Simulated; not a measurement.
# Charge transition levels of Cu started in the widest void in α-quartz SiO2

Supercell of 73 atoms (a = 9.902 Å, b = 9.902 Å, c = 10.886 Å, α = 90.00°, β = 90.00°, γ = 120.00°), the single k point (¼, ¼, ¼) without its symmetry partners, the program with PAW and plane waves, without spin–orbit coupling. Each charge state was relaxed with PBEsol; other functionals are single points on PBEsol atoms; where several starts ran, each row takes the lowest. The valence top and gap of the host come from its small cell on a dense mesh, with the band extrema sought between the mesh points, lined up by the mean potential. Energies hold the monopole and alignment terms (assumed dielectric constant 4.5) and put the Fermi level at the host's valence top.

PBEsol (host gap 5.72 eV):

| charge | energy less that of q = +1 (eV) | moment (μB) | nearest atoms to the placed atom or the middle of the vacant sites (Å) |
| --- | --- | --- | --- |
| +1 | 0.000 | 0 (no spin) | O 1.89, O 1.89, O 2.58, O 2.58 |
| 0 | 4.935 | 1.0 | O 2.14, O 2.15, Si 2.30, O 2.47 |

Where do the PBEsol transition levels lie? A level (q/q′) is [E(q′) − E(q)]/(q − q′).

Among the charges computed, from the valence top: (+1/0) at 4.93 eV.

HSE06 (host gap 7.67 eV):

```
charge  energy less that of q = +1 (eV)  moment (μB)  nearest atoms to the placed atom or the middle of the vacant sites (Å)
    +1                            0.000  0 (no spin)                                          O 1.89, O 1.89, O 2.58, O 2.58
     0                            6.480          1.0                                         O 2.14, O 2.15, Si 2.30, O 2.47
```

Where do the HSE06 transition levels lie? A level (q/q′) is [E(q′) − E(q)]/(q − q′).

Among the charges computed, from the valence top: (+1/0) at 6.48 eV.

By HSE06 the formation energies against the elements at the valence top are -1.95 eV (q = +1), 4.53 eV (q = 0). Which of these states is stable with the Fermi level 1.92 eV above the valence top?

E(q) + q·E_F gives -0.03 eV (q = +1), 4.53 eV (q = 0), so q = +1 (charges beyond the list could lie lower).

Each state relaxed from few starts and may have missed a lower structure; the structure can change with the charge, also beyond the atoms listed.

Copper in the void acts as a deep donor: with both functionals the (+1/0) level lies high in the gap but clearly below the conduction band, so of the two charges computed Cu⁺ is favoured over most of the gap. The reason is the copper 4s electron, which is easily given up to leave a filled 3d shell, while the lattice oxygens stabilise the cation. The two O neighbours at 1.89 Å fit ordinary Cu(I)–O bonds. In the neutral state these contacts lengthen and a Si appears at 2.30 Å, which suggests that the added electron is shared in a Cu–Si interaction rather than held in a purely atomic 4s orbital. HSE06 puts the level further above the valence top, probably in large part because that band edge itself moves down. The 4.53 eV cost of neutral copper reflects the loss of metallic cohesion without comparable bonding in the oxide. Easy ionisation fits the known drift of Cu⁺ in silica under bias, but the mobility itself would require migration barriers.

Timing: 14 of the runs behind this needed 1.5 s to 23 min of wall time each (median 30 s), on 2 to 8 threads of AMD EPYC 7R13 or Arm Neoverse V2 (where recorded), plus one NVIDIA GB300 or H100 GPU for 7 of the runs. For example: PBEsol single point (5 runs), 1.5 to 27 s each on 2 to 8 threads, plus one NVIDIA GB300 GPU for 2 of the runs; HSE06 single point (7 runs), 3.9 s to 23 min each on 2 to 8 threads, plus one NVIDIA GB300 or H100 GPU for 3 of the runs; PBEsol relaxation (73 atoms), 69 s on one NVIDIA H100 GPU, with 2 threads. This isn't a like-for-like benchmark. Some machines were shared, so the times are rough. The program was a development build.
